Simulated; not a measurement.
All numbers below come from DFT PBE, scalar-relativistic, plane waves, PAW. All cells share a 420 eV cutoff and Γ-centred k meshes spaced about 0.3 Å⁻¹ or finer (0.25 for metals, 2π included). No spin polarisation.

All energies are static (0 K, no zero-point motion).

Compare these two cells of SrTaO₂, each relaxed at this level.

A.

Space group P4/mmm (No. 123). a = 4.106 Å, b = 4.106 Å, c = 3.504 Å, α = 90.00°, β = 90.00°, γ = 90.00°
```json
{"atom": "Sr", "site": "1c", "symmetry": "4/mmm", "x": "0.5000", "y": "0.5000", "z": "0.0000"}
{"atom": "Ta", "site": "1b", "symmetry": "4/mmm", "x": "0.0000", "y": "0.0000", "z": "0.5000"}
{"atom": "O", "site": "2e", "symmetry": "mmm.", "x": "0.0000", "y": "0.5000", "z": "0.5000"}
```

B.

Space group P4/mmm (No. 123). a = 4.035 Å, b = 4.035 Å, c = 8.076 Å, α = 90.00°, β = 90.00°, γ = 90.00°
| atom | site | symmetry | x | y | z |
| --- | --- | --- | --- | --- | --- |
| Sr | 2h | 4mm | 0.5000 | 0.5000 | 0.7489 |
| Ta | 1a | 4/mmm | 0.0000 | 0.0000 | 0.0000 |
| Ta | 1b | 4/mmm | 0.0000 | 0.0000 | 0.5000 |
| O | 2f | mmm. | 0.5000 | 0.0000 | 0.0000 |
| O | 2g | 4mm | 0.0000 | 0.0000 | 0.2581 |

Problem. Which is lower in energy, and by how much?

Solution. A is lower, by 120 meV/atom. A has space group P4/mmm (No. 123), 14.8 Å³/atom and no gap on its mesh; B has space group P4/mmm (No. 123), 16.4 Å³/atom and no gap. Counting O atoms around Sr and Ta (those within 1.25 times the shortest such distance or 1.15 times the sum of covalent radii, 1.27 where that leaves under three; a slash parts the counts of unlike sites), A has Sr 8, Ta 4 and B has Sr 8, Ta 2/6. The denser one is the lower, and pressure would at first widen the difference. In A, Sr is surrounded by 8 O at 2.70 Å and 8 Ta at 3.39 Å; Ta has 4 O at 2.05 Å and 8 Sr at 3.39 Å; O has 2 Ta at 2.05 Å and 4 Sr at 2.70 Å. In B, Sr is surrounded by 8 O at 2.85–2.86 Å and 8 Ta at 3.49–3.50 Å; Ta on its first site is surrounded by 6 O at 2.02–2.08 Å and 8 Sr at 3.50 Å; around O on a site of symmetry mmm lie 2 Ta at 2.02 Å, 8 O at 2.85–2.90 Å and 4 Sr at 2.86 Å; 2 more sites not described. Both come from trial cells of a structure search, whose lowest cell (P4/nmm, 15.6 Å³/atom) lies 42 meV/atom below the lower of the two.

Spin–orbit coupling, which can matter for Ta, is left out. In P4/mmm at 14.8 Å³/atom an odd number of electrons in the primitive cell allows no gap without spin; a larger cell or a magnetic state could open one. Trial moments fell under 0.15 μB along the way in P4/mmm; another start might hold them. With atoms moved at random, A came back. B had no clear such test and can be a saddle point. Some structure types and database cells were kept out of the candidates from the start, so a known form may be missing.

Wall time of the runs, where recorded: PBE single point (4 runs, 4 to 8 atoms), 2.4 to 7.6 s each; PBE cell relaxation (3 runs, 4 to 16 atoms), 28 s to 2.4 min each. They ran on one thread of AMD EPYC 9R45 (Zen 5). Launch command: `dft run input.yaml --threads 1 --pin off --max-ram 2560MiB --backend cpu --events-out ev --progress --plain --runs-dir out`. Each time covers all that its run computed. The hosts were shared with other jobs. The program was a development build.
